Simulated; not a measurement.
**Calculated with an electronic-structure code: RbHoS$_{2}$, single run**

The input file (plane waves):

```yaml
crystal:
  lattice:
    - [1.906146, 3.549693, 0.087596]
    - [-2.005181, 3.606872, 0.030643]
    - [0.140437, -2.256759, 7.738287]
  atoms:
    - { symbol: Ho, position: [0.555117, 0.460828, 0.498666], spin: 3.8 }
    - { symbol: S, position: [0.252288, 0.258748, 0.680552] }
    - { symbol: S, position: [0.815173, 0.734248, 0.332642] }
    - { symbol: Rb, position: [0.984192, 0.995926, 0.007888] }
kpoints:
  mp_grid: { grid: [5, 5, 3], shift: [0.5, 0.5, 0.0] }
magnetization:
  spin_polarized: true
scf:
  occupations: { method: gaussian, width: 0.0202 }
hamiltonian:
  pseudopotentials: { kind: nc }
  xc: pbe
basis:
  ecutwfc: 420
output:
  forces: true
  stress: true
  eigenvalues: true
```

The command:

```bash
dft run input.yaml --threads 1 --pin off --max-ram 2560MiB --backend cpu --events-out ev --progress --plain --runs-dir out
```

Origin of the cell: a strained cell with displaced atoms, so it need not be a known compound.

Output:

```
Error: no pseudopotential record for Ho at <dir> Nothing was run.
  By this build's list the table `kind: nc`, `accuracy: standard` of `hamiltonian.pseudopotentials` has no Ho in this build's library.
Fix: take Ho from another table that serves this run, or name a record of your own for Ho alone.
  `kind`, and `accuracy` or `source` (`level` with this project's own files alone, `core` of norm-conserving files with no table named), under `hamiltonian.pseudopotentials` apply to every element of the deck. For PBE this build's library has files of Ho, which may not all serve this run, under
    kind: nc       accuracy: lanthanide_3plus (`lanthanide_3plus` for 3+ ions alone)
    kind: paw      source: dft, or accuracy: standard or stringent (the limits of `source: dft`: that key's Limitations)
  To change Ho alone, name a record of the deck's `kind` under `hamiltonian.pseudopotentials.paw`, as `Ho: <path>` (`python -m dft.pseudopotential add <file.upf> <file.paw>` makes one from a UPF file).
  `python` is the interpreter of the environment that holds the engine's wheel, or a checkout's `.venv/bin/python`.
```

The program refused the input.

Caveats: f shells without a U or exact exchange are poorly placed; no spin-orbit coupling, though heavy elements are present; the k mesh is coarse if the cell is a metal.

The run behind this (4 atoms in its input) lasted 0.04 s of wall time on one thread of AMD EPYC 7R43 (Zen 3). The host was shared with other jobs. The program was a development build.
